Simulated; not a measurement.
Notes on VF3

```
CELL_PARAMETERS angstrom
3.86869 0.00000 0.00000
0.00000 3.86869 0.00000
0.00000 0.00000 3.86869
ATOMIC_POSITIONS crystal
V 0.00000 0.00000 0.00000
F 0.50000 0.00000 0.00000
F 0.00000 0.50000 0.00000
F 0.00000 0.00000 0.50000
```

Level: PBE, with U_eff = 5.36 eV on V d (all-electron-ortho-atomic projectors), collinear spin; 420 eV; 6×6×6 Γ-centred mesh; fermi-dirac occupations (width 0.0942 eV); the program, fixed geometry.

Magnetic state (reached from a saved solution, and it need not be the lowest): V1 up.

**Moments.** V1 +1.85 μB of spin moment in Bader basins; net size 2.00 μB a cell.
**Band edges.** Within 0.7 eV of the edges, the states project mainly on V d (53 %) and F p (45 %) below the gap and on V d (91 %) above it.
**Stress.** The pressure is 6.4 GPa (compression positive), so with the atoms held at these fractions the cell would first expand.
**Electronic structure.** The gap is 2.62 eV, indirect or between spins (the least direct gap found is 3.75 eV). A semilocal functional usually gives too small a gap.

Origin: a known structure type with other elements, at an estimated volume, so it need not be a known compound.

Run time: the run behind this (4 atoms in its input) needed 47 s (wall time) on one thread of AMD EPYC 9R45 (Zen 5), with a peak memory of 0.66 GiB. Launch command: `dft run input.yaml --threads 1 --pin off --max-ram 2560MiB --backend cpu --events-out ev --progress --plain --runs-dir out`. The host was shared with other jobs. The program was a development build.
